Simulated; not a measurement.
**ScH3 (BiF3 type): a single-point run**

Aim: a sound single-point run of ScH3 (BiF3 type). The structure is shown as the input types it.

Computed with an electronic-structure code (DFT PBE, scalar-relativistic, plane waves, PAW, unless a step's input says otherwise).

1 further run of the same task is left out (set aside as unsound or not needed). Runs told in other sessions of the task aren't counted.

### Step 1. The system as given

The structure is cubic, space group Fm-3m (No. 225). Conventional cell: a = 4.760 Å, b = 4.760 Å, c = 4.760 Å, α = 90.00°, β = 90.00°, γ = 90.00°. Around Sc (site symmetry m-3m) lie 8 H at 2.06 Å. Around H (site symmetry m-3m) lie 8 H at 2.06 Å. H (site symmetry -43m) has 4 Sc at 2.06 Å and 4 H at 2.06 Å in its first shell of neighbours.

Coordinates:

```
Sc H
1.0
     0.00000    2.37978    2.37978
     2.37978    0.00000    2.37978
     2.37978    2.37978    0.00000
Sc H
1 3
Direct
  0.00000 0.00000 0.00000
  0.50000 0.50000 0.50000
  0.25000 0.25000 0.25000
  0.75000 0.75000 0.75000
```

### Step 2. The run

input.yaml reads:

```yaml
crystal:
  lattice:
    - [0.0, 2.3797777876, 2.3797777876]
    - [2.3797777876, 0.0, 2.3797777876]
    - [2.3797777876, 2.3797777876, 0.0]
  atoms:
    - { symbol: Sc, position: [0.0, 0.0, 0.0] }
    - { symbol: H, position: [0.5, 0.5, 0.5] }
    - { symbol: H, position: [0.25, 0.25, 0.25] }
    - { symbol: H, position: [0.75, 0.75, 0.75] }
basis:
  ecutwfc: 420
  ecutrho_ratio: 4
kpoints:
  mp_grid: { grid: [12, 12, 12] }
hamiltonian:
  xc: pbe
scf:
  occupations: { method: fixed }
  max_iter: 75
output:
  forces: true
  stress: true
```

The run is started by

```bash
dft run input.yaml --threads 2 --pin off --max-ram 2662MiB --backend cpu --events-out ev --progress --plain --runs-dir out
```

Q: Will this input give a usable result? If not, why, and what should change?

The program finished normally, with warnings (band overlap at count, metallic iterate, unresolved pair at count). Its log warns: «a fill by count may have filled part of one level: at k-index 0 the highest filled band, 10.852140 eV, and the lowest empty band, 10.852140 eV, stand 1.776e-15 eV apart ...»

Look at the input: scf.occupations.method is fixed; scf.occupations.width is missing. The risk: fixed occupations where they can't hold. It still converged here, which does not make the setting sound.

Run again and compare: set scf.occupations.method to gaussian and scf.occupations.width to 0.05.

Of two timed runs behind this (inputs of 4 atoms), the shorter needed 0.75 s of wall time and the longer 0.77 s, on 2 threads of Arm Neoverse V2. For example: PBE single point, 0.77 s. The hosts were shared with other jobs. The program was a development build.
